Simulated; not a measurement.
Ba2TiSnO6 on the sites of tetragonal BaTiO3 (relaxed group Pmm2), relaxed with r2SCAN. Space group Pmm2 (No. 25), orthorhombic; a = 4.064 Å, b = 8.084 Å, c = 4.125 Å in the conventional setting, 13.55 Å³ an atom. Around Ba lie 12 O at 2.81–2.94 Å; around Sn lie 6 O at 2.03–2.09 Å; around O lie 2 Sn at 2.03 Å and 4 Ba at 2.90–2.94 Å; around O lie 1 Ti at 1.96 Å and 1 Sn at 2.09 Å and 4 Ba at 2.85–2.94 Å; around O lie 2 Sn at 2.06–2.07 Å and 4 Ba at 2.90 Å; around Ti lie 6 O at 1.82–2.30 Å; around O lie 2 Ti at 2.04 Å and 4 Ba at 2.81–2.90 Å; around O lie 2 Ti at 1.82–2.30 Å and 4 Ba at 2.84 Å.

```
Ba Sn O Ti
1.0
     4.06372    0.00000    0.00000
     0.00000    8.08442    0.00000
     0.00000    0.00000    4.12497
Ba Sn O Ti
2 1 6 1
Direct
  0.50000 0.25583 0.42074
  0.50000 0.74417 0.42074
  0.00000 0.00000 0.92744
  0.50000 0.00000 0.92716
  0.00000 0.25830 0.93524
  0.00000 0.00000 0.42845
  0.50000 0.50000 0.93455
  0.00000 0.74170 0.93524
  0.00000 0.50000 0.45434
  0.00000 0.50000 0.89609
```

The questions ask for values computed with a plane-wave code on this geometry. These are computed values for a non-magnetic cell that may be hypothetical; none is a measurement.

Given (6×4×6 mesh): r2SCAN gives an indirect gap of 2.71 eV, from U to Γ; the least direct gap is 3.15 eV at Γ.

**Question.** How does the gap change from r2SCAN to PBE (6×4×6)?

**Answer.** PBE gives an indirect gap of 2.13 eV, from U to Γ; the least direct gap is 2.57 eV at Γ. The gap differs by -0.58 eV from r2SCAN's.

**Question.** What does PBE+SOC give for the gap (6×4×6 mesh)?

**Answer.** PBE+SOC gives an indirect gap of 2.13 eV, from U to Γ; the least direct gap is 2.54 eV at Γ. Spin-orbit coupling itself accounts for 0.00 eV. The gap differs by -0.58 eV from r2SCAN's.

**Question.** What does HSE06 give for the gap (4×2×4 mesh)?

**Answer.** The HSE06 gap is indirect, 3.67 eV (U to Γ), below the direct gap of 4.10 eV at Γ. The gap differs by +0.96 eV from r2SCAN's.

**Question.** How does the gap change from r2SCAN to PBE0 (4×2×4)?

**Answer.** The PBE0 gap is indirect, 4.41 eV (U to Γ), below the direct gap of 4.84 eV at Γ. The gap differs by +1.70 eV from r2SCAN's.

**Question.** What are ε∞ and the Born charges with r2SCAN?

**Answer.** ε∞: 4.86, 4.79 and 4.58 along x, y and z. Born charges, averaged over directions: Ba +2.75, Sn +4.70, O -2.98 to -2.45, Ti +5.84 e. The program notes that the ground state's band table doesn't vouch for all the bands that the response reads.

Only the levels marked +SOC include spin-orbit coupling.

The meshes of the hybrids are coarse, so their gaps aren't converged to the digits shown.

Cost: 8 timed runs behind this (inputs of 10 atoms) took 27 s to 2.9 min of wall time each (median 1.8 min), on 2 threads of AMD EPYC 7R13 (Zen 3), plus one NVIDIA H100 GPU for 4 of the runs. Of these: PBE band structure, 27 s on 2 threads; r2SCAN single point, 33 s on 2 threads; PBE0 single point, 1.7 min on one NVIDIA H100 GPU, with 2 threads; HSE06 single point, 1.9 min on one NVIDIA H100 GPU, with 2 threads; PBE relaxation, 2.4 min on 2 threads; r2SCAN relaxation, 2.9 min on 2 threads. Launch command of the longest: `dft run input.yaml --threads 2 --pin off --max-ram 20275MiB --backend cpu --events-out ev --progress --plain --runs-dir out`. The times give a sense of scale, and aren't a controlled comparison. The hosts were shared with other jobs. The program was a development build.
